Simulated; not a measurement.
# Transmission past a defect: Nb wire along [100], 2 atoms a period, divacancy of Nb and Nb, part 2 of 4

Aim: how much does this defect scatter, and at which energies?

DFT PBE, plane waves, PAW; relaxation of a wire's period (the session's first sound run).

So far. Step 2 (The relaxed wire): The cell's length comes to 2.828 Å with spin left out. That is -15 % against the start, more than a small adjustment.

## 3. The perfect wire

This step: DFT PBE, plane waves, PAW; channels and complex bands of a perfect wire.

At the relaxed period the Bloch states of the perfect wire are found at each energy: those that move forward count the open channels, and those that decay describe how a disturbance dies away inside the wire itself. An energy step of 0.05 eV is too coarse for the program's thermal average, and saves time.

File input.yaml:

```yaml
crystal:
  lattice:
    - [8.455, 0.0, 0.0]
    - [0.0, 8.455, 0.0]
    - [0.0, 0.0, 2.8283752419]
  atoms:
    - { symbol: Nb, position: [0.418311599, 0.418311599, 0.0] }
    - { symbol: Nb, position: [0.581688401, 0.581688401, 0.5] }
kpoints:
  mp_grid: { grid: [1, 1, 29] }
scf:
  occupations: { method: fermi_dirac, width: 0.05 }
hamiltonian:
  xc: pbe
output:
  transmission:
    e_range: [-1.5, 1.5]
    de: 0.05
    kmesh: [1, 1]
    reduced_basis: true
    leads: [[0, 0]]
basis:
  ecutwfc: "340 eV"
```

On the command line:

```
$ dft run input.yaml --threads 8 --pin off --max-ram 16384MiB --backend cpu --events-out ev --progress --plain --runs-dir out
```

Numbers of over 12 decimals in the logs are rounded to 6 here.

What it wrote:

```text
Warning: basis.ecutwfc = 340 eV is below the records' recommended 420 eV, and the density's cutoff is lower with it unless basis.ecutrho_ratio is high enough to keep the records' density cutoff: compare with a run at a higher cutoff
[...]
Crystal: 2 atoms, lattice volume = 202.192 Å³
Basis set: ecut = 340 eV, 2897 PW (Γ)
Bands: 17, of which v1, the nominal top of the filled ones, is band 13 counted from 1 (12 counted from 0)
Symmetry: 8 space group operations
[...]
k-points: 15 of 29
[...]
SCF iter   1: F=—  HF=-9098.973912 eV  |F-HF|=—  |Δ(HF+E_count)|=         —  Δρ=5.79e-3  dr2=4.48e-2  ethr=1.77e-3  ⟨swp⟩=5.5  Hψ=1255  notcnv=0
[...]
SCF iter   7: F=-9098.974731 eV  HF=-9098.974731 eV  |F-HF|=1.52e-8  |Δ(HF+E_count)|=   5.61e-7  Δρ=3.27e-6  dr2=2.83e-8  ethr=3.85e-10  ⟨swp⟩=3.9  Hψ=802  notcnv=0
SCF 1 converged in 7 iterations: F = -9098.974731 eV  dr2 = 2.83e-8
[...]
transmission: 4 of 24 steps passed
transmission: 8 of 24 steps passed
[...]
transmission: 24 of 24 steps passed
SCF converged after 7 iterations
Free energy (F): -9098.974731 eV
[...]
Internal energy: -9098.961655 eV  (E = F + TS)
E sigma→0 (E₀):  -9098.968193 eV
Entropy (-TS):   -0.013076 eV (-6.538 meV/atom)
Fermi energy:    0.463772 eV
[...]
--- Band table (eV; the first three rows and the last of 15) ---
  k-point 0: bands = [... 9 lower, -2.6202, -1.0646, -0.7703, 0.5383, 0.5870, 1.3117, 1.3298, 1.8273]
  k-point 1: bands = [... 9 lower, -2.5760, -1.0610, -0.7518, 0.2773, 0.8315, 1.2633, 1.3545, 1.8177]
  k-point 2: bands = [... 9 lower, -2.4456, -1.0515, -0.6967, -0.0108, 1.0720, 1.1247, 1.4289, 1.7883]
  k-point 14: bands = [... 9 lower, -1.5248, -1.4973, -1.3239, 1.6964, 1.9024, 2.4008, 2.4365, 2.5891]
--- Transmission ---
  basis      : 505 plane waves across, 4 finite elements along
  points     : 1, standing for a mesh of 1 x 1
  energies   : 61 from -1.500000 to 1.500000 eV about the Fermi level, 0.050000 eV apart; the leads are filled to 0.000000 eV, and channels, transmission and decay are at 0.000000 eV
  crystal 0  : Nb2, at the sites [0, 0], period 2.8284 Å: whole cells are its period
    offset         : up to 0.0000 Å between an atom of the period and one for which it stands
    channels       : 4.000000e0 a spin
    conductance    : none, the energies end too early or step too widely for 300 K: set another output.transmission.e_range or a lower de, or, where they end at an eighth of basis.ecutwfc, a higher one
```

Elapsed: 11 s, on 8 threads of Arm Neoverse V2, shared host; peak memory 0.84 GiB.

This step gave:

| Property | Result |
| --- | --- |
| energy at zero smearing | -9098.9682 eV |
| channels at the energy nearest the Fermi level, one spin | 4 |
| band gap | 0 eV |

The open channels of the lead, one spin by energy, zero at the Fermi level:

energy (eV), open channels of the lead, one spin and a bar from the least value:
```
    -1.50       5.00 ############
    -1.40       3.00 
    -1.35       3.00 
    -1.25       5.00 ############
    -1.20       6.00 ##################
    -1.10       6.00 ##################
    -1.00       6.00 ##################
    -0.95       6.00 ##################
    -0.85       6.00 ##################
    -0.75       6.00 ##################
    -0.70       6.00 ##################
    -0.60       4.00 ######
    -0.55       4.00 ######
    -0.45       4.00 ######
    -0.35       4.00 ######
    -0.30       4.00 ######
    -0.20       4.00 ######
    -0.10       4.00 ######
    -0.05       4.00 ######
     0.00       4.00 ######
     0.05       4.00 ######
     0.10       3.00 
     0.20       4.00 ######
     0.30       4.00 ######
     0.35       4.00 ######
     0.45       4.00 ######
     0.55       4.00 ######
     0.60       4.00 ######
     0.70       4.00 ######
     0.75       4.00 ######
     0.85       3.00 
     0.95       6.00 ##################
     1.00       6.00 ##################
     1.10       8.00 ##############################
     1.20       8.00 ##############################
     1.25       8.00 ##############################
     1.35       8.00 ##############################
     1.40       7.00 ########################
     1.50       7.00 ########################
```

The slowest values at each energy, most degenerate partners merged, listed up to 1.5 1/Å. The Im kz of the slowest decaying states by energy, zero at the Fermi level:

```
energy (eV)  decay 1 (Å⁻¹)  decay 2 (Å⁻¹)  decay 3 (Å⁻¹)  decay 4 (Å⁻¹)
     -1.400         0.0463          0.228          0.230          0.773
     -1.200          0.331          0.736          0.872          0.984
     -1.000          0.373          0.697          0.837          0.955
     -0.800          0.394          0.656          0.801          0.926
     -0.600         0.0446          0.403          0.612          0.762
     -0.400         0.0602          0.404          0.566          0.721
     -0.200          0.107          0.397          0.517          0.677
      0.000          0.133          0.383          0.464          0.629
      0.200          0.141          0.363          0.404          0.577
      0.400          0.136          0.335          0.336          0.521
      0.600          0.119          0.253          0.296          0.459
      0.800         0.0819          0.125          0.239          0.391
      1.000          0.133          0.138          0.319          0.588
      1.200          0.198          0.243          0.534          0.565
      1.400          0.146          0.154          0.243          0.472
```

At the computed energy nearest the Fermi level there are 4 channels a spin.

## 4. Relaxation of the scattering region

This step: DFT PBE, plane waves, PAW; relaxation of a junction in a wire, ends held.

System of this step: Nb wire along [100], 2 atoms a period, divacancy of Nb and Nb. The cell holds 16 atoms: 16 Nb. Its edges and angles: a = 8.455 Å, b = 8.455 Å, c = 25.455 Å, α = 90.0°, β = 90.0°, γ = 90.0°. Regions: held atoms, 12 atoms (12 Nb); free atoms, 4 atoms (4 Nb). Vacuum lies along a and b. The structure's axis is c.

4 atoms at the defect are free to relax, while 12 stay where the perfect wire has them, so that the ends still repeat as a lead. The cutoff is set under the files' recommended one to save time.

File input.yaml:

```yaml
crystal:
  lattice:
    - [8.455, 0.0, 0.0]
    - [0.0, 8.455, 0.0]
    - [0.0, 0.0, 25.4553771774]
  atoms:
    - { symbol: Nb, position: [0.418311599, 0.418311599, 0.0] }
    - { symbol: Nb, position: [0.581688401, 0.581688401, 0.055555556] }
    - { symbol: Nb, position: [0.418311599, 0.418311599, 0.111111111] }
    - { symbol: Nb, position: [0.581688401, 0.581688401, 0.166666667] }
    - { symbol: Nb, position: [0.418311599, 0.418311599, 0.222222222] }
    - { symbol: Nb, position: [0.581688401, 0.581688401, 0.277777778] }
    - { symbol: Nb, position: [0.418311599, 0.418311599, 0.333333333] }
    - { symbol: Nb, position: [0.581688401, 0.581688401, 0.5] }
    - { symbol: Nb, position: [0.418311599, 0.418311599, 0.555555556] }
    - { symbol: Nb, position: [0.581688401, 0.581688401, 0.611111111] }
    - { symbol: Nb, position: [0.418311599, 0.418311599, 0.666666667] }
    - { symbol: Nb, position: [0.581688401, 0.581688401, 0.722222222] }
    - { symbol: Nb, position: [0.418311599, 0.418311599, 0.777777778] }
    - { symbol: Nb, position: [0.581688401, 0.581688401, 0.833333333] }
    - { symbol: Nb, position: [0.418311599, 0.418311599, 0.888888889] }
    - { symbol: Nb, position: [0.581688401, 0.581688401, 0.944444444] }
kpoints:
  mp_grid: { grid: [1, 1, 1] }
scf:
  occupations: { method: fermi_dirac, width: 0.1 }
hamiltonian:
  xc: pbe
relax:
  constraints: [{ sites: [0, 1, 2, 3, 4, 5, 10, 11, 12, 13, 14, 15] }]
  f_tol: 0.07
  max_steps: 30
basis:
  ecutwfc: "340 eV"
```

What it wrote:

```text
[...]
Warning: crystal.symmetry: narrowed to the stabiliser of the relax constraints — unitary ops 4 → 2; lowered at sites 4, 5, 8, 9 (the operations that carried what is held of a site onto what its image site leaves free; the constrained walk keeps no symmetry that its constraints do not admit)
[...]
Crystal: 16 atoms, lattice volume = 1819.729 Å³
Basis set: ecut = 340 eV, 25941 PW (Γ), exchange–correlation on 108×108×320 points (8 copies of the dense FFT grid, shifted against one another)
Bands: 125, of which v1, the nominal top of the filled ones, is band 104 counted from 1 (103 counted from 0)
Symmetry: 2 space group operations
k-points: 1
[...]
SCF iter   1: F=—  HF=-72787.863541 eV  |F-HF|=—  |Δ(HF+E_count)|=         —  Δρ=7.10e-3  dr2=2.97e0  ethr=1.77e-3  ⟨swp⟩=12.0  Hψ=587  notcnv=0
[...]
SCF iter   7: F=-72787.777589 eV  HF=-72787.777594 eV  |F-HF|=4.24e-6  |Δ(HF+E_count)|=   2.77e-5  Δρ=2.32e-5  dr2=2.30e-5  ethr=4.81e-8  ⟨swp⟩=4.0  Hψ=413  notcnv=0
SCF 1 converged in 7 iterations: F = -72787.777589 eV  dr2 = 2.30e-5
[...]
relax step   1: F+E_penalty+E_count = -72787.77758946 eV  Δ(F+E_penalty+E_count) = +0.000e0 eV  max|allowed force component| = 1.898e0 eV/Å  Δτ_max = 0.0000 Å  (7 SCF iters, dr2 threshold 1.00e-4 eV, accepted)
[...]
SCF iter   7: F=-72788.515329 eV  HF=-72788.515382 eV  |F-HF|=5.25e-5  |Δ(HF+E_count)|=   3.21e-5  Δρ=4.86e-5  dr2=9.21e-5  ethr=4.81e-8  ⟨swp⟩=4.0  Hψ=454  notcnv=0
SCF 2 converged in 7 iterations: F = -72788.515329 eV  dr2 = 9.21e-5
[...]
relax step   2: F+E_penalty+E_count = -72788.51532942 eV  Δ(F+E_penalty+E_count) = -7.377e-1 eV  max|allowed force component| = 5.764e-1 eV/Å  Δτ_max = 0.1949 Å  (7 SCF iters, dr2 threshold 1.00e-4 eV, accepted)
[...]
SCF iter   8: F=-72788.666429 eV  HF=-72788.666441 eV  |F-HF|=1.26e-5  |Δ(HF+E_count)|=   4.82e-6  Δρ=1.70e-5  dr2=1.65e-5  ethr=9.98e-9  ⟨swp⟩=6.0  Hψ=394  notcnv=0
SCF 3 converged in 8 iterations: F = -72788.666429 eV  dr2 = 1.65e-5
relax step   3: F+E_penalty+E_count = -72788.66642860 eV  Δ(F+E_penalty+E_count) = -1.511e-1 eV  max|allowed force component| = 2.761e-1 eV/Å  Δτ_max = 0.1939 Å  (8 SCF iters, dr2 threshold 2.08e-5 eV, accepted)
[... from here on, the SCF cycles and remarks between the steps are left out ...]
relax step   4: F+E_penalty+E_count = -72788.76735871 eV  Δ(F+E_penalty+E_count) = -1.009e-1 eV  max|allowed force component| = 2.807e-1 eV/Å  Δτ_max = 0.2000 Å  (9 SCF iters, dr2 threshold 7.03e-6 eV, accepted)
relax step   5: F+E_penalty+E_count = -72788.84865686 eV  Δ(F+E_penalty+E_count) = -8.130e-2 eV  max|allowed force component| = 4.324e-1 eV/Å  Δτ_max = 0.1956 Å  (8 SCF iters, dr2 threshold 1.81e-5 eV, accepted)
relax step   6: F+E_penalty+E_count = -72788.85555197 eV  Δ(F+E_penalty+E_count) = -6.895e-3 eV  max|allowed force component| = 5.907e-1 eV/Å  Δτ_max = 0.1936 Å  (7 SCF iters, dr2 threshold 1.00e-4 eV, accepted)
relax step   7: F+E_penalty+E_count = -72788.89402004 eV  Δ(F+E_penalty+E_count) = -3.847e-2 eV  max|allowed force component| = 2.613e-1 eV/Å  Δτ_max = 0.0632 Å  (6 SCF iters, dr2 threshold 1.00e-4 eV, accepted)
relax step   8: F+E_penalty+E_count = -72788.89925160 eV  Δ(F+E_penalty+E_count) = -5.232e-3 eV  max|allowed force component| = 1.979e-1 eV/Å  Δτ_max = 0.0777 Å  (7 SCF iters, dr2 threshold 1.34e-5 eV, accepted)
relax step   9: F+E_penalty+E_count = -72788.90952939 eV  Δ(F+E_penalty+E_count) = -1.028e-2 eV  max|allowed force component| = 9.697e-2 eV/Å  Δτ_max = 0.0616 Å  (7 SCF iters, dr2 threshold 7.66e-6 eV, accepted)
relax step  10: F+E_penalty+E_count = -72788.91578824 eV  Δ(F+E_penalty+E_count) = -6.259e-3 eV  max|allowed force component| = 1.182e-1 eV/Å  Δτ_max = 0.1354 Å  (10 SCF iters, accepted)
relax step  11: F+E_penalty+E_count = -72788.92000038 eV  Δ(F+E_penalty+E_count) = -4.212e-3 eV  max|allowed force component| = 8.699e-2 eV/Å  Δτ_max = 0.0634 Å  (9 SCF iters, accepted)
relax step  12: F+E_penalty+E_count = -72788.92100058 eV  Δ(F+E_penalty+E_count) = -1.000e-3 eV  max|allowed force component| = 1.154e-1 eV/Å  Δτ_max = 0.0988 Å  (10 SCF iters, accepted)
relax step  13: F+E_penalty+E_count = -72788.92188314 eV  Δ(F+E_penalty+E_count) = -8.826e-4 eV  max|allowed force component| = 1.641e-2 eV/Å  Δτ_max = 0.0125 Å  (5 SCF iters, dr2 threshold 7.21e-6 eV, accepted)
[...]
SCF iter   5: F=-72788.921885 eV  HF=-72788.921885 eV  |F-HF|=5.34e-9  |Δ(HF+E_count)|=   3.10e-8  Δρ=4.64e-7  dr2=8.39e-9  ethr=4.81e-11  ⟨swp⟩=5.0  Hψ=375  notcnv=0
SCF 14 converged in 5 iterations: F = -72788.921885 eV  dr2 = 8.39e-9
relax step  14: F+E_penalty+E_count = -72788.92188489 eV  Δ(F+E_penalty+E_count) = -1.751e-6 eV  max|allowed force component| = 1.674e-2 eV/Å  Δτ_max = 0.0000 Å  (5 SCF iters, accepted)
SCF converged after 5 iterations
Free energy (F): -72788.921885 eV
[...]
Internal energy: -72788.219160 eV  (E = F + TS)
E sigma→0 (E₀):  -72788.570523 eV
Entropy (-TS):   -0.702725 eV (-43.920 meV/atom)
Fermi energy:    0.056621 eV
[...]
--- Forces (eV/Å), atoms counted from 1 ---
  atom   1  Nb    -0.11515636    -0.11515636    -0.24582649
  atom   2  Nb     0.01634661     0.01634661     0.31149647
  atom   3  Nb     0.14187168     0.14187168    -0.65442058
  atom   4  Nb    -0.15555862    -0.15555862     0.29805203
  atom   5  Nb    -0.71903452    -0.71903452    -0.45253101
  atom   6  Nb     0.89971180     0.89971180     0.87890879
  atom   7  Nb     0.00478981     0.00478981    -0.00297742
  atom   8  Nb    -0.01319606    -0.01319606     0.00932325
  atom   9  Nb     0.00319473     0.00319473    -0.01165475
  atom  10  Nb     0.00659016     0.00659016     0.01674343
  atom  11  Nb    -0.22936744    -0.22936744    -0.50936283
  atom  12  Nb     0.03382369     0.03382369     0.27295907
  atom  13  Nb     0.20094816     0.20094816     0.10181543
  atom  14  Nb     0.02759641     0.02759641    -0.09966984
  atom  15  Nb    -0.01874207    -0.01874207     0.02202552
  atom  16  Nb    -0.08380910    -0.08380910     0.06510203
  max |Σ_I F_I| component: 1.69e-5 eV/Å
--- Relaxed structure (14 steps of the walk, 14 accepted, 0 SCFs on fresh bases) ---
  F+E_penalty+E_count = -72788.92188489 eV   max|allowed force component| = 1.674e-2 eV/Å
  atoms:
    - { symbol: Nb, position: [0.418311599, 0.418311599, 1.6666665898952548e-10] }
    - { symbol: Nb, position: [0.581688, 0.581688, 0.055556] }
    - { symbol: Nb, position: [0.418311599, 0.418311599, 0.111111] }
    - { symbol: Nb, position: [0.581688, 0.581688, 0.166667] }
    - { symbol: Nb, position: [0.418311599, 0.418311599, 0.222222] }
    - { symbol: Nb, position: [0.581688, 0.581688, 0.277778] }
    - { symbol: Nb, position: [0.428406, 0.428406, 0.324459] }
    - { symbol: Nb, position: [0.554769, 0.554769, 0.523460] }
    - { symbol: Nb, position: [0.396379, 0.396379, 0.570067] }
    - { symbol: Nb, position: [0.602529, 0.602529, 0.610567] }
    - { symbol: Nb, position: [0.418311599, 0.418311599, 0.666667] }
    - { symbol: Nb, position: [0.581688, 0.581688, 0.722222] }
    - { symbol: Nb, position: [0.418311599, 0.418311599, 0.777778] }
    - { symbol: Nb, position: [0.581688, 0.581688, 0.833333] }
    - { symbol: Nb, position: [0.418311599, 0.418311599, 0.888889] }
    - { symbol: Nb, position: [0.581688, 0.581688, 0.944444] }
```

Run time: 20 s. Hardware: 8 threads; peak memory 1 GiB.

Step by step:

```csv
step,energy less that of the first step (eV),largest force component (eV/Å)
1,0.0000,1.8982
2,-0.7377,0.5764
3,-0.8888,0.2761
4,-0.9898,0.2807
5,-1.0711,0.4324
6,-1.0780,0.5907
7,-1.1164,0.2613
8,-1.1217,0.1979
9,-1.1319,0.0970
10,-1.1382,0.1182
11,-1.1424,0.0870
12,-1.1434,0.1154
13,-1.1443,0.0164
14,-1.1443,0.0167
```

The atoms that moved most (Å):

```
atom      dx      dy      dz  length
 Nb8  -0.228  -0.228   0.597   0.678
 Nb9  -0.185  -0.185   0.369   0.453
 Nb7   0.085   0.085  -0.226   0.256
Nb10   0.176   0.176  -0.014   0.250
```

Numbers from this step:

| Quantity | Value |
| --- | --- |
| energy at zero smearing | -72788.5705 eV |

The largest force component on a free atom ends at 0.017 eV/Å, under the limit of 0.07.  2 atoms of the wire itself, hydrogen apart, moved by over 0.45 Å, up to 0.68 Å.

[end of part 2 of 4]

[Logs are printed without paths, hosts, clocks, repeated set-up lines and the standing remarks that a program may print on its own settings, such as how far it seeks lower states.]

[Hosts, paths, dates, database ids (printed as entryN), source tags and the programs' standing remarks are cut or masked in the printed files.]
